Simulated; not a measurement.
ZrS2 in the CdCl2 structure, relaxed with r2SCAN+rVV10: the symmetry is R-3m (No. 166, trigonal); conventional cell a = 3.679 Å, c = 17.968 Å, 23.40 Å³ an atom. Zr is surrounded by 6 S at 2.57 Å; S is surrounded by 3 Zr at 2.57 Å. One-shot G0W0@PBE on a 4×4×4 mesh (contour deformation, no spin-orbit coupling), from a PBE gap of 0.830 eV over the mesh points (the G0W0 gap is indirect on the mesh); the number N of bands summed and the screening cutoff rise together. Spin-unpolarised throughout. Whether this structure exists isn't addressed.

```
  N  cutoff (eV)  1000/N  G0W0 gap (eV)
126           80   7.937          1.574
276          140   3.623          1.656
```

Lay a straight line in 1000/N through these rows.
The slope is -0.0190 eV per unit of 1000/N and the intercept 1.725 eV.

Predict the gap at N = 497 (210 eV).
1.725 + (-0.0190) × 2.012 = 1.687 eV; the run gives 1.693 eV, +0.006 eV from the line.

With that run's result added, what limit do the last two rows suggest?
Their slope is (1.693 − 1.656)/(2.012 − 3.623) = -0.0230, which meets 1/N = 0 at 1.74 eV, against 1.725 eV from the first line. The slope steepens, so 1/N isn't yet asymptotic and the true limit probably lies higher still; the k mesh isn't extrapolated.

Time and hardware: 3 timed runs behind this (inputs of 3 atoms) took 18 s to 3.1 min of wall time each, on 2 threads (processor not recorded). Launch command: `dft run input.yaml --threads 2 --pin off --max-ram 3686MiB --backend cpu --events-out ev --progress --plain --runs-dir out`. The program was a development build.
